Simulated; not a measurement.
**Zn2TeS: a single-point run**

Wanted: a converged single-point run for Zn2TeS, and a check of what comes out. The structure is shown as the input types it. The cell is built on a prototype (ordering on wurtzite) and needn't be the phase found in nature.

Program: an electronic-structure code. Level of theory: density functional or hybrid calculation with the settings of its input, plane waves (as first typed). These are calculated values, not measurements.

5 further runs of the same task are left out: 1 for a known fault of the program, 4 that didn't finish.

**1. The starting structure**

The structure is trigonal, space group P3m1 (No. 156). The conventional cell has a = 4.070 Å, b = 4.070 Å, c = 6.685 Å, α = 90.00°, β = 90.00°, γ = 120.00°. S (site symmetry 3m) is surrounded by 4 Zn at 2.33 to 2.44 Å. Te (site symmetry 3m) is surrounded by 4 Zn at 2.58 to 2.64 Å. Around Zn (site symmetry 3m) lie 1 S at 2.33 Å and 3 Te at 2.58 Å. Zn (site symmetry 3m) has 3 S at 2.44 Å and 1 Te at 2.64 Å as nearest neighbours.

Structure file:

```
CELL_PARAMETERS angstrom
4.06963 0.00000 0.00000
-2.03481 3.52440 0.00000
0.00000 0.00000 6.68522
ATOMIC_POSITIONS crystal
S 0.66667 0.33333 0.00130
Te 0.33333 0.66667 0.49556
Zn 0.66667 0.33333 0.65319
Zn 0.33333 0.66667 0.09996
```

**2. The calculation**

input.yaml

```yaml
crystal:
  lattice:
    - [4.0696257641, 0.0, 0.0]
    - [-2.034812882, 3.5243992956, 0.0]
    - [0.0, 0.0, 6.6852206726]
  atoms:
    - { symbol: S, position: [0.6666666667, 0.3333333333, 0.0012969091] }
    - { symbol: Te, position: [0.3333333333, 0.6666666667, 0.4955578789] }
    - { symbol: Zn, position: [0.6666666667, 0.3333333333, 0.6531871381] }
    - { symbol: Zn, position: [0.3333333333, 0.6666666667, 0.0999580739] }
kpoints:
  mp_grid: { grid: [6, 6, 4] }
hamiltonian:
  xc: pbe
scf:
  occupations: { method: fixed }
  n_extra_bands: 5
  max_iter: 60
output:
  forces: true
  stress: true
  eigenvalues: true
basis:
  ecutrho_ratio: 1
```

On the command line:

```console
dft run input.yaml --threads 4 --pin off --max-ram 3686MiB --backend cpu --events-out ev --progress --plain --runs-dir out
```

Q: Will this input give a usable result? If not, why, and what should change?

This run ends as converged, with warnings (cutoff below recommended). It gives a pressure of 18 GPa, which is large; a structure far from rest gives such values too, whatever the setting.

In the input, basis.ecutrho_ratio is 1. The grid or cutoff for the density and potential is too coarse for the wavefunction basis: a density holds Fourier components up to twice the waves' wavevector.

To check: delete basis.ecutrho_ratio (the default then holds).

Time and hardware: of two timed runs behind this (inputs of 4 atoms), the shorter took 2.3 s of wall time and the longer 2.5 s, on 4 threads of Arm Neoverse V1. Of these: PBE single point, 2.5 s. The hosts were shared, so the times are rough. The program was a development build.
